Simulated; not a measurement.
All numbers below come from DFT PBE, scalar-relativistic, plane waves, PAW. Settings: cutoff 420 eV, Γ-centred meshes spaced at most about 0.3 Å⁻¹, and about 0.25 Å⁻¹ or finer for metals (2π included), Gaussian smearing. No spin polarisation in the final relaxations.

Temperature and zero-point effects are left out. All come from trial cells, and lower structures may exist.

Question: Order these relaxed structures of SiSnTe₃ by energy, lowest first, with the energy over the lowest of them.
A.

Space group P4mm (No. 99). a = 5.089 Å, b = 5.089 Å, c = 7.229 Å, α = 90.00°, β = 90.00°, γ = 90.00°
```csv
atom,site,symmetry,x,y,z
Si,1b,4mm,0.5000,0.5000,0.7184
Sn,1a,4mm,0.0000,0.0000,0.8384
Te,2c,2mm.,0.0000,0.5000,0.5808
Te,1b,4mm,0.5000,0.5000,0.0542
```

B.

Space group Pm-3m (No. 221). a = 5.319 Å, b = 5.319 Å, c = 5.319 Å, α = 90.00°, β = 90.00°, γ = 90.00°
| atom | site | symmetry | x | y | z |
| --- | --- | --- | --- | --- | --- |
| Si | 1b | m-3m | 0.5000 | 0.5000 | 0.5000 |
| Sn | 1a | m-3m | 0.0000 | 0.0000 | 0.0000 |
| Te | 3c | 4/mm.m | 0.0000 | 0.5000 | 0.5000 |

C.

Space group P4mm (No. 99). a = 5.096 Å, b = 5.096 Å, c = 6.457 Å, α = 90.00°, β = 90.00°, γ = 90.00°
```
atom  site  symmetry       x       y       z
  Si    1a       4mm  0.0000  0.0000  0.0130
  Sn    1b       4mm  0.5000  0.5000  0.5656
  Te    2c      2mm. 0.5000  0.0000  0.8569
  Te    1a       4mm  0.0000  0.0000  0.3977
```

D.

Space group Cmmm (No. 65). a = 5.746 Å, b = 10.985 Å, c = 6.173 Å, α = 90.00°, β = 90.00°, γ = 90.00°
```json
{"atom": "Si", "site": "2c", "symmetry": "mmm", "x": "0.5000", "y": "0.0000", "z": "0.5000"}
{"atom": "Sn", "site": "2a", "symmetry": "mmm", "x": "0.0000", "y": "0.0000", "z": "0.0000"}
{"atom": "Te", "site": "2d", "symmetry": "mmm", "x": "0.0000", "y": "0.0000", "z": "0.5000"}
{"atom": "Te", "site": "4e", "symmetry": "..2/m", "x": "0.7500", "y": "0.7500", "z": "0.0000"}
```

Answer: C (0 meV/atom), A (17 meV/atom), B (221 meV/atom), D (480 meV/atom). Forms: C P4mm; A P4mm; B cubic perovskite type, Pm-3m; D Cmmm. Counting Te atoms around Si and Sn (those within 1.25 times the shortest such distance or 1.15 times the sum of covalent radii, 1.27 where that leaves under three; a plus sign parts nearer from farther groups; the shortest distance is added where it exceeds 1.18 times the sum of covalent radii): C has Si 1+4, Sn 4+4; A has Si 1+4, Sn 4+4; B has Si 6, Sn 12 from 3.8 Å; D has Si 2, Sn 6. D holds Te–Te chains (shortest 2.87 Å) (bonds between like non-metal atoms; other contacts aren't counted). Even the lowest lies +0.06 eV/atom against the elements.

No dispersion correction is applied, so the spacing and binding between layers, chains or molecules are poorly described (P4mm at 37.5 Å³/atom), and this can change margins and order among such cells. These runs have no spin–orbit coupling, which can matter for Te. Cells relaxed within their symmetry can be saddle points. Some types were kept out of the candidates beforehand, so the set may lack a known form.

Run times: 4 of the runs behind this (PBE cell relaxation; inputs of 5 atoms) took 1.7 to 12 min of wall time each, on one thread of Intel Xeon at 2.5 GHz (Skylake/Cascade Lake). Launch command: `dft run input.yaml --threads 1 --pin off --max-ram 2560MiB --backend cpu --events-out ev --progress --plain --runs-dir out`. The hosts were shared, so the times are rough. The program was a development build.
